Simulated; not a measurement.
Level of theory: DFT, PBEsol, scalar-relativistic, no spin polarisation; plane waves to 420 eV with PAW datasets, 10×10×10 k-mesh, Gaussian smearing of 0.05 eV; PAW files: the program's generated set soft_2.

A crystal of composition XSe, relaxed at this level of theory, gives this pattern between 10° and 80°.

Cu Kα1 powder pattern (kinematic, no thermal factors).
```
2θ (°)  relative intensity
 25.44                  36
 29.46                 100
 42.14                  77
 49.87                  20
 52.25                  28
 61.12                  13
 67.30                   8
 69.29                  36
 77.03                  27
```

Task: Which lattice and cell does the pattern come from?

Result: Cubic, space group Fm-3m (No. 225), a = 6.060 Å, b = 6.060 Å, c = 6.060 Å, α = 90.00°, β = 90.00°, γ = 90.00°. The line positions fix the lattice at most, not the space group, and lines under 1 % of the strongest aren't listed; this is the group of the computed cell.

The calculation on XSe, where X is one element, gave:

```
Band gap                                              : zero (metallic)
Density of states at the Fermi level                  : 0.76 states/(eV·atom)
Formation energy from the elements (0 K, uncorrected) : -0.18 eV/atom
Bulk modulus (Birch–Murnaghan)                        : 63 GPa
Pressure derivative B0′                               : 4.6
```

Sites: X on 4b, Se on 4a.

Task: Which element is X?
A. Tl
B. Bi
C. At
D. Pb

Result: B. X is Bi, so the compound is BiSe.

The start was a prototype's sites filled with these elements; the Crystallography Open Database holds the compound in this structure.

For elements this heavy, spin–orbit coupling would shift levels and gaps; it isn't included here. The cell is a metal with an odd number of electrons, and spin polarisation wasn't tried. The relaxed cell is 4 % larger in volume than the cell of this structure in the Crystallography Open Database (26.86 Å³/atom, 1963).

Time and hardware: 5 of the runs behind this (PBEsol single point; inputs of 2 atoms) needed 1.5 to 5.9 s of wall time each (median 1.6 s), on 4 threads (processor not recorded). The program was a development build.
